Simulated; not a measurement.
A plane-wave DFT run (scalar-relativistic PAW potentials unless the input names others): input and command.

```yaml
crystal:
  lattice:
    - [3.3337595727, 0.0, 0.0]
    - [-1.6668797864, 2.8871204801, 0.0]
    - [0.0, 0.0, 12.3846349743]
  atoms:
    - { symbol: In, position: [0.0, 0.0, 0.382901215] }
    - { symbol: In, position: [0.0, 0.0, 0.617098785] }
    - { symbol: In, position: [0.6666666667, 0.3333333333, 0.1151409731] }
    - { symbol: In, position: [0.3333333333, 0.6666666667, 0.8848590269] }
    - { symbol: O, position: [0.6666666667, 0.3333333333, 0.3041850057] }
    - { symbol: O, position: [0.3333333333, 0.6666666667, 0.6958149943] }
basis:
  ecutwfc: 420
kpoints:
  mp_grid: { grid: [12, 12, 4] }
hamiltonian:
  xc: lda
scf:
  occupations: { method: fermi_dirac, width: 0.15 }
  NELM: 0.3
  max_iter: 75
output:
  forces: true
  eigenvalues: true
  stress: true
```

```bash
dft run input.yaml --threads 2 --pin off --max-ram 7168MiB --backend cpu --events-out ev --progress --plain --runs-dir out
```

**Question.** What will the program do with this input?

**Answer.** The program refuses it, because of a keyword of another program (scf.NELM: not typed → 0.3). Without that key it is accepted.

Abridged log:
```
Error: YAML parse error: error: line 21 column 3: unknown field `NELM`, expected one of max_iter, algorithm, n_extra_bands, self_checks, convergence, lower_state_search, omitted_lower_state_checks, lower_solution_reach, mixing, occupations, eigensolver, initial_density, exx
  --> <input>:21:3
   |
19 | scf:
20 |   occupations: { method: fermi_dirac, width: 0.15 }
21 |   NELM: 0.3
   |   ^ unknown field `NELM`, expected one of max_iter, algorithm, n_extra_bands, self_checks, convergence, lower_state_search, omitted_lower_state_checks, lower_solution_reach, mixing, occupations, eigensolver, initial_density, exx
22 |   max_iter: 75
23 | output:
   |
```